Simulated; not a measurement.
Method: DFT PBE, scalar-relativistic, plane waves, PAW. All cells share a 420 eV cutoff and Γ-centred k meshes spaced at most about 0.3 Å⁻¹ (about 0.25 or finer for metals, 2π included). No spin polarisation.

All energies are static (0 K, no zero-point motion).

**Question.** Which of these relaxed structures of In₃Te₅ is the lowest in energy?
A.

```cif
data_structure
_symmetry_space_group_name_H-M 'I4/m'
_symmetry_Int_Tables_number 87
_cell_length_a 8.8230
_cell_length_b 8.8230
_cell_length_c 7.1761
_cell_angle_alpha 90.000
_cell_angle_beta 90.000
_cell_angle_gamma 90.000
_cell_volume 558.62
loop_
_atom_site_label
_atom_site_type_symbol
_atom_site_symmetry_multiplicity
_atom_site_Wyckoff_symbol
_atom_site_fract_x
_atom_site_fract_y
_atom_site_fract_z
_atom_site_occupancy
In1 In 4 d 0.00000 0.50000 0.75000 1
In2 In 2 b 0.00000 0.00000 0.50000 1
Te1 Te 8 h 0.82109 0.68258 0.00000 1
Te2 Te 2 a 0.00000 0.00000 0.00000 1
```

B.

```cif
data_structure
_symmetry_space_group_name_H-M 'P-62m'
_symmetry_Int_Tables_number 189
_cell_length_a 8.1877
_cell_length_b 8.1877
_cell_length_c 4.5319
_cell_angle_alpha 90.000
_cell_angle_beta 90.000
_cell_angle_gamma 120.000
_cell_volume 263.11
loop_
_atom_site_label
_atom_site_type_symbol
_atom_site_symmetry_multiplicity
_atom_site_Wyckoff_symbol
_atom_site_fract_x
_atom_site_fract_y
_atom_site_fract_z
_atom_site_occupancy
In1 In 3 g 0.60046 0.00000 0.50000 1
Te1 Te 3 f 0.20970 0.00000 0.00000 1
Te2 Te 2 c 0.33333 0.66667 0.00000 1
```

**Answer.** A. The other, B, lies 146 meV/atom higher. Forms: A I4/m; B P-62m. Counting Te atoms around In (those within 1.25 times the shortest such distance or 1.15 times the sum of covalent radii; a plus sign parts nearer from farther groups; the shortest distance is added where it is long for a bond; a slash parts the counts of unlike sites): A has In 4/4+2; B has In 10 from 3.4 Å. B holds Te–Te units of three or more atoms (shortest 2.97 Å); in A the shortest Te–Te distance is 3.21 Å, near bonding range too. Both come from invented guesses.

These runs have no spin–orbit coupling, which can matter for Te. In I4/m, P-62m an odd number of electrons in the primitive cell allows no gap without spin; a larger cell or a magnetic state could open one. Cells relaxed within their symmetry can be saddle points. Some structure types and database cells were kept out of the candidates from the start, so a known form may be missing.
